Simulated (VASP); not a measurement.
# MoS₂: relaxation of the cell

MoS₂, P6_3/mmc (no. 194), 6 atoms in the cell. PBEsol; PAW potentials Mo_sv_GW, S_GW (PBE set).

What the run is for: choice of potentials; Relaxation passes: 2.

## Input

INCAR.step1:
```
SYSTEM = MoS2
  GGA = PS
  ISMEAR = 0
  SIGMA = 0.03
  LWAVE = .False.
  LCHARG = .False.
  NSW = 60
  PREC = Accurate
  LASPH = .True.
  LREAL = .False.
  ALGO = Normal
  EDIFF = 1E-7
  NELM = 120
  GGA_COMPAT = .False.
  IBRION = 2
  ISIF = 3
  EDIFFG = -0.005
  NELMIN = 4
  ENCUT = 520
  EFERMI = MIDGAP
```

INCAR.step3, as INCAR.step1 but for:
```
- NSW = 60
- IBRION = 2
- ISIF = 3
- EDIFFG = -0.005
- NELMIN = 4
+ ISIF = 2
```

KPOINTS:
```
k-points
0
Gamma
  8 8 2
```

POSCAR.step1:
```
MoS2
1.0
    3.1690000000      0.0000000000      0.0000000000
   -1.5845000000      2.7444345046      0.0000000000
    0.0000000000      0.0000000000     12.3240000000
Mo S
2 4
Direct
    0.6666666667      0.3333333333      0.7500000000
    0.3333333333      0.6666666667      0.2500000000
    0.6666666667      0.3333333333      0.3770000000
    0.3333333333      0.6666666667      0.8770000000
    0.6666666667      0.3333333333      0.1230000000
    0.3333333333      0.6666666667      0.6230000000
```

Commands (each step's output is kept before the next begins):
```
cat potpaw_PBE.64/Mo_sv_GW/POTCAR potpaw_PBE.64/S_GW/POTCAR > POTCAR
cp INCAR.step1 INCAR
cp POSCAR.step1 POSCAR
mpirun -np 1 vasp_std > vasp.out
cp CONTCAR POSCAR
mpirun -np 1 vasp_std > vasp.out
cp CONTCAR POSCAR
cp INCAR.step3 INCAR
mpirun -np 1 vasp_std > vasp.out
```

## Result

- Volume (A^3): 105.503
- Pressure left (GPa): -0.01
- Ionic steps: 18
- SCF steps in all: 182

Ionic steps (each pass sets up its plane waves anew for its first cell):

| Pass | Step | Energy (eV) | Largest force (eV/A) | Volume (A^3/atom) | Pressure (GPa) | SCF steps |
|---|---|---|---|---|---|---|
| 1 | 1 | -48.43126 | 0.2938 | 17.8639 | -3.27 | 16 |
| 1 | 2 | -48.36449 | 0.8549 | 16.9376 | 7.03 | 11 |
| 1 | 3 | -48.45472 | 0.0720 | 17.5431 | -0.07 | 12 |
| 1 | 4 | -48.45472 | 0.0793 | 17.5367 | 0.00 | 8 |
| 1 | 5 | -48.45723 | 0.0189 | 17.4909 | 0.07 | 10 |
| 1 | 6 | -48.45726 | 0.0100 | 17.4951 | 0.06 | 7 |
| 1 | 7 | -48.45730 | 0.0200 | 17.5100 | -0.03 | 8 |
| 1 | 8 | -48.45730 | 0.0261 | 17.5195 | -0.09 | 8 |
| 1 | 9 | -48.45732 | 0.0254 | 17.5217 | -0.10 | 7 |
| 1 | 10 | -48.45736 | 0.0233 | 17.5284 | -0.10 | 8 |
| 1 | 11 | -48.45743 | 0.0192 | 17.5418 | -0.10 | 9 |
| 1 | 12 | -48.45752 | 0.0106 | 17.5686 | -0.11 | 9 |
| 1 | 13 | -48.45751 | 0.0062 | 17.6223 | -0.12 | 9 |
| 1 | 14 | -48.45755 | 0.0027 | 17.5938 | -0.11 | 9 |
| 1 | 15 | -48.45760 | 0.0097 | 17.5820 | 0.04 | 8 |
| 1 | 16 | -48.45760 | 0.0095 | 17.5821 | 0.04 | 4 |
| 1 | 17 | -48.45762 | 0.0006 | 17.5838 | 0.01 | 7 |
| 2 | 18 | -48.45274 | 0.0004 | 17.5838 | -0.01 | 16 |

The volume after each pass is 17.5837, 17.5837 A^3/atom.

Limits: The layers (or molecules) are held by dispersion, which PBEsol lacks or has only in part, so their distance isn't the crystal's.

VASP 6.6.1 took 1123 s on 1 core (Intel Xeon Platinum 8259CL @ 2.50GHz (Skylake/Cascade Lake)), a shared host.
